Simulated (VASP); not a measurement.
Wanted: the native input for a VASP 6.6.1 run.

```yaml
Task: single point
Functional: PBE
Potentials_or_basis: VASP PAW PBE potentials, release 64 (K_sv, Br)
Cutoff: 520 eV
k_mesh: 4 × 4 × 2
Occupations: gaussian, width 0.1 eV
Spin: no spin polarisation
Dipole_correction: no
Further_INCAR_settings: ALGO = Normal; EDIFF = 1e-06; NBANDS = 23
```

The structure of KBr3 lies in POSCAR:

```
KBr3
1.0
    4.1387611300      0.0000000000      0.0000000000
    0.0000000000      4.1387611300      0.0000000000
    0.0000000000      0.0000000000      7.7497318200
K Br
1 3
Direct
    0.0000000000      0.0000000000      0.5000000000
    0.0000000000      0.0000000000      0.0000000000
    0.0000000000      0.0000000000      0.2203962700
    0.0000000000      0.0000000000      0.7796037300
```

The cell was built by a generator and needn't be a form met in nature.

The cell isn't the ideal one: random cell by space group and Wyckoff sites (P4/mmm, No. 123).

These files were run (other wordings do the same):

INCAR

```
  ALGO = Normal
  EDIFF = 1E-6
  ENCUT = 520
  GGA = PE
  ISIF = 2
  ISMEAR = 0
  LASPH = T
  LCHARG = F
  LREAL = F
  LWAVE = F
  NBANDS = 23
  NELM = 100
  PREC = Accurate
  SIGMA = 0.1
```

KPOINTS

```
k-points
0
Gamma
  4 4 2
```

Potentials or basis: VASP PAW PBE potentials, release 64 (K_sv, Br).

Run with:

```bash
$ cat potpaw_PBE.64/K_sv/POTCAR potpaw_PBE.64/Br/POTCAR > POTCAR
$ mpirun -np 1 vasp_std > vasp.out
```

It gave:

| Quantity | Value |
| --- | --- |
| Pressure | 74.4 GPa |
| Largest force | 34.108 eV/Å |
| Band gap on the k mesh | none (metal or under the smearing width) |

Caveat: the k mesh is coarse (spacing up to 0.41 Å⁻¹), so the values aren't converged; the pressure on the cell as given is tens of GPa; forces of over 1 eV/Å show positions far from the minimum, so gaps and moduli don't describe the material at rest.

It took 21 s on 1 thread of Intel(R) Xeon(R) Platinum 8488C (Sapphire Rapids) (shared host), peak memory 0.24 GiB.
